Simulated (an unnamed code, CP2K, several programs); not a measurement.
Energy against volume for ScAlN₂ as one 4-atom ordering (R-3m) on the rocksalt lattice, at fixed shape and fractional coordinates, computed by several methods (PBE and r2SCAN, where shown, with plane waves in the unnamed code); the cell shown is that of r2SCAN. With free coordinates or axes held, a curve is too stiff, and on another method's shape its minimum isn't the method's own volume. Space group R-3m (No. 166), trigonal; a = 3.037 Å, c = 14.746 Å in the conventional setting, 9.82 Å³ an atom. Sc has 6 N at 2.20 Å; Al has 6 N at 2.09 Å; N has 3 Al at 2.09 Å and 3 Sc at 2.20 Å. Note: simulated data, non-magnetic, for a generated structure that need not be the stable one. Energies count from each curve's lowest point; fits are third-order Birch-Murnaghan.

```cif
data_structure
_symmetry_space_group_name_H-M 'R-3m:H'
_symmetry_Int_Tables_number 166
_cell_length_a 3.0369
_cell_length_b 3.0369
_cell_length_c 14.7462
_cell_angle_alpha 90.000
_cell_angle_beta 90.000
_cell_angle_gamma 120.000
_cell_volume 117.78
loop_
_atom_site_label
_atom_site_type_symbol
_atom_site_symmetry_multiplicity
_atom_site_Wyckoff_symbol
_atom_site_fract_x
_atom_site_fract_y
_atom_site_fract_z
_atom_site_occupancy
Sc1 Sc 3 a 0.00000 0.00000 0.00000 1
Al1 Al 3 b 0.66667 0.33333 0.83333 1
N1 N 6 c 0.33333 0.66667 0.90998 1
```

r2SCAN, on the shape of its own relaxed cell:
```csv
V (Å³/atom),E (meV/atom)
9.226,29.23
9.521,6.93
9.815,0.00
10.110,6.28
10.404,23.92
```
V₀ = 9.81 Å³ an atom and B₀ = 239 GPa.

PBE, on the shape of its own relaxed cell:

| V (Å³/atom) | E (meV/atom) |
| --- | --- |
| 9.378 | 27.43 |
| 9.677 | 6.48 |
| 9.976 | 0.00 |
| 10.275 | 5.85 |
| 10.575 | 22.33 |

V₀ = 9.98 Å³ an atom and B₀ = 220 GPa.

light PBE (260 eV and a coarse mesh), on the shape of the cell shown:
```tsv
V (Å³/atom)	E (meV/atom)
9.030	58.93
9.423	10.05
9.815	0.22
10.208	0.00
10.600	14.59
10.993	51.65
```
The points scatter about the fit by more than 0.3 meV an atom, since at so low a cutoff the number of plane waves jumps with the volume, so no fit is quoted.

**Question.** PBE/SZV (CP2K), on the shape of the cell shown, gives

| V (Å³/atom) | E (meV/atom) |
| --- | --- |
| 8.637 | 186.95 |
| 9.226 | 55.61 |
| 9.815 | 0.03 |
| 10.404 | 0.00 |
| 10.993 | 40.60 |

What equilibrium volume and bulk modulus follow?

**Answer.** V₀ = 10.10 Å³ an atom and B₀ = 221 GPa.

**Question.** PBE/DZVP (CP2K), on the shape of the cell shown, gives

| V (Å³/atom) | E (meV/atom) |
| --- | --- |
| 8.637 | 153.53 |
| 9.226 | 41.61 |
| 9.815 | 0.00 |
| 10.404 | 10.26 |
| 10.993 | 58.85 |

What equilibrium volume and bulk modulus follow?

**Answer.** V₀ = 9.97 Å³ an atom and B₀ = 219 GPa.

Wall times with 4 atoms in the input, where recorded: PBE single point in the unnamed code (11 runs), 0.47 to 1.5 s each; r2SCAN single point in the unnamed code (5 runs), 3.5 to 3.8 s each. They ran on 2 threads of Arm Neoverse V1. Each time covers all that its run computed. The hosts were shared with other jobs. The unnamed code was a development build.
